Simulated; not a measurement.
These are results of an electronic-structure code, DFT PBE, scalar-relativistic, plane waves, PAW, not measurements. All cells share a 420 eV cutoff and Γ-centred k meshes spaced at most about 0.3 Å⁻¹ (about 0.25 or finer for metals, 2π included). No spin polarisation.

Each guess is relaxed in cell and atoms at zero pressure, on a coarse mesh first where it starts far from rest and then on a converged one. The steps can't lower the symmetry of the start, but it can rise. Energies are static (0 K, no zero-point motion).

Two unrelaxed guesses for HfH2F2:

Guess 1.

```
Hf H F
1.0
    -1.35572    2.15008    4.55810
     1.35572   -2.15008    4.55810
     1.35572    2.15008   -4.55810
Hf H F
1 2 2
Direct
  0.00000 0.00000 0.00000
  0.32114 0.32114 0.00000
  0.67886 0.67886 0.00000
  0.13078 0.63078 0.50000
  0.86922 0.36922 0.50000
```

Guess 2.

```
Hf H F
1.0
     3.33108    0.00000    0.00000
    -1.66554    2.88480    0.00000
     0.00000    0.00000    5.73075
Hf H F
1 2 2
Direct
  0.00000 0.00000 0.00000
  0.66667 0.33333 0.71919
  0.33333 0.66667 0.28081
  0.33333 0.66667 0.62907
  0.66667 0.33333 0.37093
```

Question: Do they relax into the same structure? If not, which is lower?

Answer: No. Guess 2 ends lower, by 203 meV/atom. Guess 1: Immm at 10.6 Å³/atom → Immm at 21.8 Å³/atom; Guess 2: P-3m1 at 11.0 Å³/atom → P-3m1 at 11.2 Å³/atom. Counting F or H atoms around Hf (for each partner element, those within 1.25 times its shortest distance or 1.15 times the sum of covalent radii, where it is the nearest in units of that sum or under 1.3), the end of guess 1 has Hf 4 and the end of guess 2 has Hf 12. The end of guess 1 holds H–H pairs as short as in free H₂ molecules (shortest 0.75 Å); in the end of guess 2 the shortest H–H distance is 2.17 Å. End of guess 1. Conventional cell: a = 2.772 Å, b = 8.351 Å, c = 9.400 Å. Hf has 4 F at 2.13 Å and 2 Hf at 2.77 Å; around H lies 1 H at 0.75 Å; F is surrounded by 2 Hf at 2.13 Å. End of guess 2. Conventional cell: a = 3.238 Å, c = 6.193 Å. Hf has 6 H at 1.95 Å and 6 F at 2.44 Å; H is surrounded by 3 Hf at 1.95 Å, 4 F at 2.13 Å and 3 H at 2.17 Å; F is surrounded by 4 H at 2.13 Å and 3 Hf at 2.44 Å.

Ends held by symmetry can be saddle points. Neither end is the lowest form computed: that has space group Cmmm (No. 65) and lies 118 meV/atom below the better end. No dispersion correction is applied, so the spacing and binding between layers, chains or molecules are poorly described (P-3m1, Immm), and this can change margins and order among such cells. These runs have no spin–orbit coupling, which can matter for Hf. With hydrogen, zero-point motion can shift such differences by 10 meV/atom or more. Some structure types and database cells were kept out of the candidates from the start, so a known form may be missing.
